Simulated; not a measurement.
## Two states of CrAuS$_{2}$

```xyz
8
Lattice="5.1995 3.0506 0.0944 -1.6707 2.9424 0.0171 1.8125 1.1033 7.1459" Properties=species:S:1:pos:R:3 pbc="T T T"
Au    1.7593    1.0949    3.6909
Au    3.4834    4.1185    3.5614
Cr    0.1349    2.0067    0.1571
Cr    1.9235    5.0244    0.1532
S     0.1912    4.0499    5.8545
S     3.6088    3.9714    6.0102
S     1.6103    1.0655    1.3327
S     3.4122    4.0430    1.4699
```

Level: r2SCAN; 500 eV; 3×5×3 (shifted by 0, 0.5, 0 steps) mesh; fermi-dirac occupations (width 0.0356 eV); the program, fixed geometry.

State A: Cr3 down, Cr4 up (collinear spin). State B: Cr3 up, Cr4 up (collinear spin).

Compare the two self-consistent states.

They are level within 1 meV an atom.

| state | free energy (meV/atom) | largest moment in a small sphere (μB) | net moment (μB/cell) | gap on mesh (eV) | pressure (GPa) | largest force (eV/Å) |
| --- | --- | --- | --- | --- | --- | --- |
| A | 0.0 | 2.50 | 0.00 | 1.08 | 7.9 | 4.15 |
| B | 0.6 | 2.59 | 6.00 | 0.62 | 8.4 | 4.15 |

Origin: a strained cell with displaced atoms, so it need not be a known compound. Caveats: an odd or shifted mesh can miss the band edges, so this level's true gap may be smaller; no spin-orbit coupling, which can shift this gap by tenths of an eV; atoms or cell far from equilibrium.

Of two timed runs behind this (inputs of 8 atoms), the shorter took 2.9 min of wall time and the longer 5.5 min, on one thread (processor not recorded). The program was a development build.
